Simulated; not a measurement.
# EuCl3 (ReO3 type): a single-point run

The task is a single-point run on EuCl3 (ReO3 type). The structure is shown as the input types it.

Computed with an electronic-structure code (Kohn-Sham DFT, with the functional, basis and potentials that each input names (as first typed), unless a step's input says otherwise).

3 further runs of the same task are left out: 3 that didn't finish. Runs told in other sessions of the task aren't counted.

### Step 1. The structure to begin with

The structure is cubic, space group Pm-3m (No. 221). The conventional cell has a = 5.421 Å, b = 5.421 Å, c = 5.421 Å, α = 90.00°, β = 90.00°, γ = 90.00°. Around Eu (site symmetry m-3m) lie 6 Cl at 2.71 Å. Around Cl (site symmetry 4/mmm) lie 2 Eu at 2.71 Å.

Coordinates:

```cif
data_structure
_symmetry_space_group_name_H-M 'Pm-3m'
_symmetry_Int_Tables_number 221
_cell_length_a 5.4210
_cell_length_b 5.4210
_cell_length_c 5.4210
_cell_angle_alpha 90.000
_cell_angle_beta 90.000
_cell_angle_gamma 90.000
_cell_volume 159.31
loop_
_atom_site_label
_atom_site_type_symbol
_atom_site_symmetry_multiplicity
_atom_site_Wyckoff_symbol
_atom_site_fract_x
_atom_site_fract_y
_atom_site_fract_z
_atom_site_occupancy
Eu1 Eu 1 a 0.00000 0.00000 0.00000 1
Cl1 Cl 3 d 0.50000 0.00000 0.00000 1
```

### Step 2. Input and run

Input file input.yaml:

```yaml
crystal:
  lattice:
    - [5.4209993825, 0.0, 0.0]
    - [0.0, 5.4209993825, 0.0]
    - [0.0, 0.0, 5.4209993825]
  atoms:
    - { symbol: Eu, position: [0.0, 0.0, 0.0], spin: 6.0 }
    - { symbol: Cl, position: [0.5, 0.0, 0.0] }
    - { symbol: Cl, position: [0.0, 0.0, 0.5] }
    - { symbol: Cl, position: [0.0, 0.5, 0.0] }
basis:
  ecutwfc: 420
  ecutrho_ratio: 4
kpoints:
  mp_grid: { grid: [6, 6, 6] }
hamiltonian:
  xc: pbe
  hubbard: { sites: [{ species: Eu, l: f, u_eff: 20.0 }] }
scf:
  occupations: { method: gaussian, width: 0.05 }
  max_iter: 100
output:
  forces: true
  stress: true
magnetization:
  spin_polarized: true
```

Run with:

```
dft run input.yaml --threads 2 --pin off --max-ram 2662MiB --backend cpu --events-out ev --progress --plain --runs-dir out
```

What happens when this is run?

The run converged and reported no error, with warnings (given moment on shells, stability check not made). Convergence says nothing about whether the input makes sense.

The suspect setting: hamiltonian.hubbard.sites is [{species: Eu, l: f, u_eff: 20.0}]. A U of this value distorts the shell's occupations and the levels near the Fermi energy.

To check: delete hamiltonian.hubbard.sites.

Run times: of two timed runs behind this (inputs of 4 atoms), the shorter needed 10 s of wall time and the longer 34 s, on 2 threads of Arm Neoverse V2. For example: PBE single point, 10 s. The hosts were shared, so the times are rough. The program was a development build.
